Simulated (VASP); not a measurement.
The system is HgO.

```
CELL_PARAMETERS angstrom
3.38139 0.00000 0.00000
0.00000 3.38139 0.00000
0.00000 0.00000 3.38139
ATOMIC_POSITIONS crystal
Hg 0.50000 0.50000 0.50000
O 0.00000 0.00000 0.00000
```

The cell was built by a generator and needn't be a form met in nature.

| Property | Result |
| --- | --- |
| Program | VASP 6.6.1 |
| Task | relaxation of cell and atoms |
| Functional | revPBE |
| Dispersion | D3(BJ) |
| Potentials or basis | VASP PAW PBE potentials, release 64 (Hg, O) |
| Cutoff | 600 eV |
| k mesh | 8 × 8 × 8 |
| Occupations | tetrahedron |
| Spin | no spin polarisation |

At the start: pressure -17.1 GPa; volume 19.33 Å³/atom.

**Question.** How do energy, volume and symmetry change on relaxing?

**Answer.** Over 15 steps the energy falls by 451.0 meV/atom and the volume is 13.50 Å³/atom (-30.2 %); space group Pm-3m (No. 221, to 0.05 Å).

The path:
| step | energy change (eV) | largest force (eV/Å) | pressure (GPa) | volume (Å³) |
| --- | --- | --- | --- | --- |
| 1 | 0.0000 | 0.0000 | -17.08 | 38.66 |
| 2 | -0.8808 | 0.0000 | -5.18 | 28.24 |
| 3 | -0.9018 | 0.0000 | 0.52 | 26.88 |
| 4 | -0.9019 | 0.0000 | -0.46 | 27.09 |
| 5 | -0.9019 | 0.0000 | -0.47 | 27.09 |
| 6 | -0.9019 | 0.0000 | -0.41 | 27.08 |
| 7 | -0.9019 | 0.0000 | -0.42 | 27.08 |
| 8 | -0.9019 | 0.0000 | -0.42 | 27.08 |
| 9 | -0.9019 | 0.0000 | -0.41 | 27.08 |
| 10 | -0.9019 | 0.0000 | -0.41 | 27.08 |
| 11 | -0.9019 | 0.0000 | -0.40 | 27.08 |
| 12 | -0.9019 | 0.0000 | -0.37 | 27.07 |
| 13 | -0.9019 | 0.0000 | -0.32 | 27.06 |
| 14 | -0.9020 | 0.0000 | -0.23 | 27.04 |
| 15 | -0.9020 | 0.0000 | -0.05 | 27.00 |

Final structure:
```cif
data_structure
_symmetry_space_group_name_H-M 'P 1'
_symmetry_Int_Tables_number 1
_cell_length_a 3.0001
_cell_length_b 3.0001
_cell_length_c 3.0001
_cell_angle_alpha 90.000
_cell_angle_beta 90.000
_cell_angle_gamma 90.000
_cell_volume 27.00
loop_
_atom_site_label
_atom_site_type_symbol
_atom_site_fract_x
_atom_site_fract_y
_atom_site_fract_z
_atom_site_occupancy
Hg1 Hg 0.50000 0.50000 0.50000 1
O1 O 0.00000 0.00000 0.00000 1
```

Caveat: the volume moved by over 15 % at a fixed basis, so the end points are rough; the PAW data sets were made with another functional, which shifts forces and pressure a little; pairwise dispersion overbinds metals, which lowers pressure and volume; tetrahedron occupations give inexact forces and stress in metals.

Timing: the revPBE+D3(BJ) cell relaxation behind this (2 atoms in its input) needed 66 s of wall time on one MPI rank of Intel Xeon Platinum 8488C (Sapphire Rapids). Command: `mpirun -np 1 vasp_std > vasp.out`. The host was shared with other jobs.
